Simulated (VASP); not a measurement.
# Bi3S8 (a cell with a defect): single point with LDA

The system is Bi3S8 (a cell with a defect).

```
CELL_PARAMETERS angstrom
3.88727 6.46816 -0.10005
-3.80589 6.42118 0.08403
-0.13647 -0.00686 5.38732
ATOMIC_POSITIONS crystal
S 0.17302 0.16745 0.27470
S 0.15678 0.67443 0.27965
S 0.67072 0.16141 0.26856
S 0.65699 0.66014 0.24439
S 0.32767 0.35090 0.73981
S 0.33237 0.81534 0.71962
S 0.81940 0.33649 0.73025
S 0.84842 0.80034 0.71454
Bi 0.99348 0.00316 0.99120
Bi 0.99714 0.49652 0.00018
Bi 0.50432 0.49599 0.00030
```

The cell was built by a generator and needn't be a form met in nature.

| Property | Result |
| --- | --- |
| Program | VASP 6.6.1 |
| Task | single point |
| Functional | LDA |
| Potentials or basis | VASP PAW LDA potentials, release 64 (S, Bi_d) |
| Cutoff | 520 eV |
| k mesh | 2 × 2 × 3 |
| Occupations | fermi-dirac, width 0.1 eV |
| Spin | no spin polarisation |
| Dipole correction | no |
| Further INCAR settings | ALGO = Fast; EDIFF = 1e-06; NBANDS = 58 |

```json
{"Pressure": "2.3 GPa", "Largest force": "1.748 eV/Å", "Band gap on the k mesh": "none (metal or under the smearing width)"}
```

Forces in eV/Å, atoms in the order of the input:
```
S    0.335 -0.117  0.259
S    0.609  0.081  0.992
S    0.400 -0.400  0.375
S   -0.395  1.191  1.100
S    0.316 -0.759 -0.825
S   -0.691  0.507 -0.655
S   -0.242  0.190 -1.721
S   -1.026  0.206 -0.828
Bi   0.518 -0.163  0.338
Bi   0.439  0.132  0.658
Bi  -0.265 -0.867  0.306
```

Stress tensor (GPa, compression positive):
```
 2.14 -1.25  1.25
-1.25  3.10  0.17
 1.25  0.17  1.58
```

Levels at points of the mesh, in eV from the Fermi level:
```
           k point  band 42  band 43  band 44  band 45  band 46  band 47  band 48  band 49  band 50  band 51
(0.00, 0.00, 0.00)    -0.59    -0.53    -0.45    -0.24    -0.10     0.04     0.25     0.51     0.94     2.05
(0.50, 0.00, 0.00)    -1.08    -0.77    -0.42    -0.36    -0.24     0.05     0.12     0.75     0.87     2.93
(0.00, 0.50, 0.00)    -1.14    -0.76    -0.30    -0.21     0.03     0.06     0.23     0.40     1.00     2.76
(0.50, 0.50, 0.00)    -1.10    -0.74    -0.46    -0.23    -0.18    -0.05     0.20     0.60     0.86     2.65
```

It took 100 s on 1 thread of AMD EPYC 9R45 (Zen 5), with other jobs on the host, peak memory 0.27 GiB.

Caveat: the k mesh is coarse (spacing up to 0.48 Å⁻¹), so the values aren't converged; spin-orbit coupling is left out, which moves the levels of the heavy elements.
